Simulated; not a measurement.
## Two states of CoO

```
Co O
1.0
     4.27795    2.13898    2.13898
     2.13898    4.27795    2.13898
     2.13898    2.13898    4.27795
Co O
2 2
Direct
  0.00000 0.00000 0.00000
  0.50000 0.50000 0.50000
  0.25000 0.25000 0.25000
  0.75000 0.75000 0.75000
```

Single point with PBE, with U_eff = 6.86 eV on Co d (all-electron-ortho-atomic projectors). Cutoff 420 eV, PAW datasets, 7×7×7 Γ-centred k mesh, fermi-dirac filling (width 0.0189 eV).

State A: Co1 up, Co2 up (collinear spin). State B: Co1 up, Co2 down (collinear spin).

Task: Compare the two self-consistent states.

Result: State B is lower by 24.4 meV an atom at zero smearing.

| state | free energy (meV/atom) | largest moment in a small sphere (μB) | net moment (μB/cell) | gap on mesh (eV) | pressure (GPa) | largest force (eV/Å) |
| --- | --- | --- | --- | --- | --- | --- |
| A | 24.4 | 2.66 | 6.00 | 1.66 | 10.5 | 0.00 |
| B | 0.0 | 2.63 | 0.00 | 2.72 | 8.9 | 0.00 |

Origin: a known structure type with other elements, at an estimated volume, so it need not be a known compound. Caveats: gaps of Fe, Co and Ni magnets come out low on these datasets; an odd or shifted mesh can miss the band edges, so this level's true gap may be smaller; atoms or cell far from equilibrium.

Of two timed runs behind this (inputs of 4 atoms), the shorter needed 42 s of wall time and the longer 2 min, on one thread of Arm Neoverse V1. Launch command: `dft run input.yaml --threads 1 --pin off --max-ram 2560MiB --backend cpu --events-out ev --progress --plain --runs-dir out`. The hosts were shared, so the times are rough. The program was a development build.
